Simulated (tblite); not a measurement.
## ScAs: one setting at a time in tblite

Simulated with tblite 0.8.0. This is a test of settings. The cell was built from a prototype and was relaxed with r2SCAN in plane waves (unnamed code). It may be hypothetical. It is a single sheet, repeated along a and b, with vacuum along c. All runs are without spin polarisation.

In-plane lattice: a = 4.417 Å, b = 4.417 Å, γ = 120.0°; thickness between the outer nuclei 0.00 Å. Sc has 3 As at 2.55 Å; As has 3 Sc at 2.55 Å.

The base run uses GFN2-xTB on a cluster of 18 atoms.

```python
import json
from ase import Atoms
from ase.build import make_supercell
from ase.units import Bohr, GPa, Hartree
from tblite.interface import Calculator

atoms = Atoms(['Sc', 'As'],
              cell=[[4.416722, 0.0, -0.0], [-2.208361, 3.824994, -0.0], [-0.0, -0.0, 24.6]],
              scaled_positions=[[0.333333, 0.666667, 0.333307], [0.666667, 0.333333, 0.33336]],
              pbc=True)
cluster = make_supercell(atoms, [[3, 0, 0], [0, 3, 0], [0, 0, 1]])
calc = Calculator('GFN2-xTB', cluster.numbers, cluster.positions / Bohr, lattice=cluster.cell[:] / Bohr, periodic=cluster.pbc)
calc.set('temperature', 0.02 / Hartree)
calc.set('max-iter', 150)
res = calc.singlepoint()
levels = res.get('orbital-energies') * Hartree
nv = round(res.get('orbital-occupations').sum() / 2)
cells = len(cluster) // len(atoms)
out = {'energy_per_cell': res.get('energy') * Hartree / cells, 'homo': levels[nv - 1], 'lumo': levels[nv],
       'stress': (-res.get('virial') * Hartree / cluster.get_volume() / GPa).tolist(), 'charges': res.get('charges')[:len(atoms)].tolist(), 'electrons': 2 * nv / cells}
json.dump(out, open('results.json', 'w'))
for key, value in out.items():
    print(key, value)
```

Command: `python run.py`. It took 0.89 s on 1 thread of Arm Neoverse V1 (shared host), peak memory 0.094 GiB.

It converged with a gap of 1.65 eV. xTB was fitted to molecules, so gaps, charges and pressures of solids can be far off.

Each further run moved one setting: temperature (electronic temperature in eV); mixer-damping (damping of the charge mixer); max-iter (limit on cycles); cluster (size of the cluster in conventional cells). Changes are from the base run, which isn't itself converged in every setting; energies of another Hamiltonian, functional, basis or charge aren't compared, and those at a high electronic temperature are mostly its entropy term.

```
                          setting   how it ended  gap change (eV)  energy change (meV/atom)  pressure change (GPa)  time (s)
              temperature = 0.001      converged             0.00                       0.0                      –       0.9
                temperature = 0.1      converged             0.00                       0.0                      –      0.91
              mixer-damping = 0.7      converged             0.00                       0.0                      –      0.94
   max-iter = 5 (poor on purpose)  not converged                –                         –                      –      0.86
cluster = 1x1x1 (poor on purpose)      converged             3.33                    1698.7                      –       0.7
                  cluster = 4x4x1      converged             0.17                    -145.3                      –       1.3
```

temperature = 0.001 changes nothing that matters here. temperature = 0.1 changes nothing that matters here. mixer-damping = 0.7 changes nothing that matters here. With max-iter = 5 the cycle ended unconverged.

The end of the log, shortened, for max-iter = 5:

```
------------------------------------------------------------
  cycle        total energy    energy error   density error
------------------------------------------------------------
      1     -29.22807481661  -2.9453140E+01   7.9248867E-01
      2     -30.12185639180  -8.9378158E-01   7.6201417E-01
      3     -30.68976172529  -5.6790533E-01   5.9482883E-01
      4     -30.61891115643   7.0850569E-02   3.2349714E-01
      5     -30.65707745749  -3.8166301E-02   2.7592701E-01
------------------------------------------------------------
 total:                                   0.208 sec
tblite.exceptions.TBLiteRuntimeError: SCF not converged in 5 cycles
```

Spin-orbit coupling is left out.
